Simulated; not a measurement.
Computed with DFT PBE, scalar-relativistic, plane waves, PAW. Settings: cutoff 420 eV, Γ-centred meshes spaced at most about 0.3 Å⁻¹, and about 0.25 Å⁻¹ or finer for metals (2π included), Gaussian smearing. No spin polarisation.

Each guess is relaxed in cell and atoms at zero pressure, on a coarse mesh first where it starts far from rest and then on a converged one. The steps can't lower the symmetry of the start, but it can rise. Energies are static (0 K, no zero-point motion).

Two unrelaxed guesses for AlGa3N2:

A.

```yaml
crystal:
  lattice:
    - [3.15991, 0.00000, 0.00000]
    - [0.00000, 3.15991, 0.00000]
    - [0.00000, 0.00000, 10.56297]
  atoms:
    - { symbol: Al, position: [0.50000, 0.50000, 0.50000] }
    - { symbol: Ga, position: [0.00000, 0.00000, 0.00000] }
    - { symbol: Ga, position: [0.00000, 0.00000, 0.71455] }
    - { symbol: Ga, position: [0.00000, 0.00000, 0.28545] }
    - { symbol: N, position: [0.50000, 0.50000, 0.84736] }
    - { symbol: N, position: [0.50000, 0.50000, 0.15264] }
```

B.

```yaml
crystal:
  lattice:
    - [5.08847, 0.00000, 0.00000]
    - [-2.54423, 4.40674, 0.00000]
    - [0.00000, 0.00000, 4.13963]
  atoms:
    - { symbol: Al, position: [0.00000, 0.00000, 0.00000] }
    - { symbol: Ga, position: [0.50000, 0.50000, 0.50000] }
    - { symbol: Ga, position: [0.50000, 0.00000, 0.50000] }
    - { symbol: Ga, position: [0.00000, 0.50000, 0.50000] }
    - { symbol: N, position: [0.66667, 0.33333, 0.00000] }
    - { symbol: N, position: [0.33333, 0.66667, 0.00000] }
```

Problem. Where do they end, and which end is lower?

Solution. A ends lower, by 0.40 eV/atom. A: P4/mmm at 17.6 Å³/atom → P4/mmm at 14.1 Å³/atom; B: P6/mmm at 15.5 Å³/atom → P6/mmm at 13.5 Å³/atom. Counting N atoms around Al and Ga (those within 1.25 times the shortest such distance or 1.15 times the sum of covalent radii; the shortest distance is added where it is long for a bond; a slash parts the counts of unlike sites), the end of A has Al 2, Ga 4/8 from 3.8 Å and the end of B has Al 6 from 3.3 Å, Ga 4. End of A. Conventional cell: a = 2.899 Å, c = 10.093 Å. Al is surrounded by 2 N at 1.88 Å; Ga on a site of symmetry 4/mmm has 2 Ga at 2.56 Å and 4 Ga at 2.90 Å; N has 1 Al at 1.88 Å and 4 Ga at 2.14 Å; 1 more site not described. End of B. Conventional cell: a = 5.714 Å, c = 2.870 Å. Al has 2 Al at 2.87 Å, 12 Ga at 3.20 Å and 6 N at 3.30 Å; Ga has 4 N at 2.19 Å, 6 Ga at 2.86–2.87 Å and 4 Al at 3.20 Å; N has 6 Ga at 2.19 Å, 2 N at 2.87 Å, 3 N at 3.30 Å and 3 Al at 3.30 Å.

Ends held by symmetry can be saddle points. Neither end is the lowest form computed: that has space group P3m1 (No. 156) and lies 0.62 eV/atom below the better end. Even the lowest of the cells shown lies +0.16 eV/atom against the elements. Some types were kept out of the candidates beforehand, so the set may lack a known form.
